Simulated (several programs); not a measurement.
# CrSSe (Janus 1T monolayer): methods side by side

CrSSe (Janus 1T monolayer), relaxed with r2SCAN in the unnamed code, was computed with several methods. The sheet's in-plane cell has a = 3.155 Å, b = 3.155 Å (γ = 120.0°), and its outermost atoms lie 3.00 Å apart along the normal. Cr is surrounded by 3 S at 2.28 Å and 3 Se at 2.44 Å; S is surrounded by 3 Cr at 2.28 Å; Se is surrounded by 3 Cr at 2.44 Å. Computed, not measured; no magnetism was allowed, and whether the structure is a known phase isn't checked.

```
CELL_PARAMETERS angstrom
3.15467 0.00000 0.00000
-1.57734 2.73203 0.00000
0.00000 0.00000 29.80980
ATOMIC_POSITIONS crystal
Cr 0.00000 0.00000 0.30461
S 0.33333 0.66667 0.35084
Se 0.66667 0.33333 0.25029
```
The sheet repeats along a and b alone.

Gaps and times are for a single point on this cell. Times are rough, from shared hosts (Arm Neoverse N1; Intel Xeon Platinum 8259CL CPU @ 2.50GHz), and each method has its own mesh and cell size. GFN1-xTB (tblite), GFN2-xTB (tblite) treat a cluster of cells at its zone centre, which samples few k points: where these miss a band edge, the gap comes out too large for that reason alone. Gaps from k meshes are read at a limited set of points (mesh, symmetry points, PBE's band edges), so each method's own least gap may be somewhat smaller. xTB and the PM methods were fitted mostly to molecules, and can miss a solid's gap by electronvolts. Minimal bases can be far off for gaps. Times of the plane-wave rungs are withheld (a dash), since they come from other jobs, hosts and meshes; the meshes of hybrids and Hartree-Fock don't converge their gaps to the digits shown. The open d shell was run without spin, which may not be the ground state of these methods, hybrids least of all. d marks a direct gap, i an indirect one (no mark: not told apart), a dash a value that wasn't computed or didn't pass its checks.

| method | kind | gap (eV) | atoms computed | processor time |
| --- | --- | --- | --- | --- |
| GFN1-xTB (tblite) | tight binding | 0 | cluster | – |
| light PBE (260 eV, its own mesh) | light plane-wave | overlap 0.03 | 3 | 6.6 s |
| PBE/single zeta (GPAW) | small basis | overlap 0.01 | 3 | – |
| GFN2-xTB (tblite) | tight binding | 0 | cluster | – |
| LDA | semilocal | overlap 0.01 | 3 | – |
| PBE | semilocal | overlap 0.02 | 3 | – |
| r2SCAN | semilocal | overlap 0.02 | 3 | – |
| PBE+SOC | semilocal | overlap 0.01 | 3 | – |
| HSE06 | hybrid | 0.18 d | 3 | – |

Runs without a result: PM7 (MOPAC) (single point, out of time).

With PBE and r2SCAN the bands overlap or touch, or nearly. Semilocal functionals can close a real gap, so this doesn't show a metal; small gaps of other methods may in turn close between the points read or with spin-orbit coupling, and the solid may be a semimetal.

Only the rows marked +SOC include spin-orbit coupling.
